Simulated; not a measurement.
Computed with DFT PBE, scalar-relativistic, plane waves, PAW. The screen uses 420 eV, coarse Γ-centred meshes (up to 0.6 Å⁻¹ on the start cell), Gaussian smearing of 0.2 eV, tolerances of 0.08 eV/Å and 0.8 GPa and 16 steps at most, with the symmetry of each start kept. No spin polarisation. Energies are free energies per atom, good to about 0.1 eV/atom between metallic cells, end volumes are rough, and groups of ends are read at 0.1 Å.

Two trial cells of Ga2AsSe4, not yet relaxed:

A.

```
CELL_PARAMETERS angstrom
5.10370 0.00000 0.00000
-2.55185 4.41994 0.00000
0.00000 0.00000 9.08349
ATOMIC_POSITIONS crystal
Ga 0.00000 0.00000 0.24556
Ga 0.00000 0.00000 0.75444
As 0.00000 0.00000 0.50000
Se 0.50000 0.00000 0.00000
Se 0.00000 0.50000 0.00000
Se 0.50000 0.50000 0.00000
Se 0.00000 0.00000 0.00000
```

B.

```
CELL_PARAMETERS angstrom
-3.32293 3.32293 4.03704
3.32293 -3.32293 4.03704
3.32293 3.32293 -4.03704
ATOMIC_POSITIONS crystal
Ga 0.75000 0.25000 0.50000
Ga 0.25000 0.75000 0.50000
As 0.50000 0.50000 0.00000
Se 0.27159 0.27159 0.00000
Se 0.72841 0.72841 0.00000
Se 0.50000 0.00000 0.50000
Se 0.00000 0.50000 0.50000
```

Question: Compare their energies before and after the relaxation.

Answer: As given, A is lower by 0.38 eV/atom. Relaxed, B is lower by 0.94 eV/atom, so the order turns round. A goes from P6/mmm at 29.3 Å³/atom to P6/mmm at 40.4 Å³/atom and gains 0.49 eV/atom. B goes from I4/mmm at 25.5 Å³/atom to I4/mmm at 22.3 Å³/atom and gains 1.81 eV/atom. The closest pair in A goes from Ga–Se at 2.23 Å to Ga–As at 2.29 Å. The closest pair in B goes from As–Se at 1.84 Å to Ga–Se at 2.63 Å. At the end: the shortest distance is 2.29 Å (Ga–As) in A and 2.63 Å (Ga–Se) in B. The lowest end among all the guesses of this search lies 0.17 eV/atom under the better of the two.

Run times: of two of the runs behind this (PBE cell relaxation; inputs of 7 atoms), the shorter took 44 s of wall time and the longer 2.3 min, on one thread of Intel Xeon Platinum 8375C (Ice Lake). Launch command: `dft run input.yaml --threads 1 --pin off --max-ram 2560MiB --backend cpu --events-out ev --progress --plain --runs-dir out`. The hosts were shared, so the times are rough. The program was a development build.
